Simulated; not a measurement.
Method: DFT PBE, scalar-relativistic, plane waves, PAW. All cells share a 420 eV cutoff and Γ-centred k meshes spaced at most about 0.3 Å⁻¹ (about 0.25 or finer for metals, 2π included). No spin polarisation.

These are static total energies at zero pressure.

Two forms of Lu2SiNF2 were relaxed alike.

1.

Space group P-4m2 (No. 115). a = 3.262 Å, b = 3.262 Å, c = 7.713 Å, α = 90.00°, β = 90.00°, γ = 90.00°
| atom | site | symmetry | x | y | z |
| --- | --- | --- | --- | --- | --- |
| Lu | 2g | 2mm. | 0.5000 | 0.0000 | 0.2739 |
| Si | 1a | -4m2 | 0.0000 | 0.0000 | 0.0000 |
| N | 1b | -4m2 | 0.5000 | 0.5000 | 0.0000 |
| F | 2g | 2mm. | 0.5000 | 0.0000 | 0.5898 |

2.

Space group P4mm (No. 99). a = 3.383 Å, b = 3.383 Å, c = 7.849 Å, α = 90.00°, β = 90.00°, γ = 90.00°
```
atom  site  symmetry       x       y       z
  Lu    1a       4mm  0.0000  0.0000  0.7766
  Lu    1b       4mm  0.5000  0.5000  0.4058
  Si    1a       4mm  0.0000  0.0000  0.1999
   N    1b       4mm  0.5000  0.5000  0.6663
   F    2c      2mm.  0.5000  0.0000  0.9750
```

Question: Which is lower in energy, and by how much?

Answer: Cell 1 is lower, by 63 meV/atom. Cell 1 has space group P-4m2 (No. 115), 13.7 Å³/atom and no gap on its mesh; cell 2 has space group P4mm (No. 99), 15.0 Å³/atom and no gap. Counting F or N atoms around Lu and Si (for each partner element, those within 1.25 times its shortest distance or 1.15 times the sum of covalent radii, where it is the nearest in units of that sum or under 1.3; the shortest distance is added where it is long for a bond; a slash parts the counts of unlike sites), cell 1 has Lu 7, Si 4 from 2.3 Å and cell 2 has Lu 1/8, Si 4 from 2.4 Å. The denser one is the lower, and pressure would at first widen the difference. In cell 1, Lu has 5 F at 2.44–2.53 Å, 2 N at 2.67 Å and 2 Si at 2.67 Å; Si has 4 N at 2.31 Å and 4 Lu at 2.67 Å; N has 4 Si at 2.31 Å and 4 Lu at 2.67 Å; around F lie 5 Lu at 2.44–2.53 Å and 4 F at 2.69 Å. In cell 2, Lu on its first site has 4 F at 2.30 Å and 4 N at 2.54 Å; around Si lie 4 F at 2.44 Å and 4 Lu at 2.89 Å; N has 1 Lu at 2.04 Å and 4 Lu at 2.54 Å; around F lie 2 Lu at 2.30 Å, 4 F at 2.39 Å and 2 Si at 2.44 Å; 1 more site not described. Both come from invented guesses. The lowest form computed isn't among them: it has space group P4/nmm (No. 129), 14.1 Å³/atom and lies 63 meV/atom below the best shown.

In P-4m2, P4mm an odd number of electrons in the primitive cell allows no gap without spin; a larger cell or a magnetic state could open one. Cells relaxed within their symmetry can be saddle points. Some structure types and database cells were kept out of the candidates from the start, so a known form may be missing.
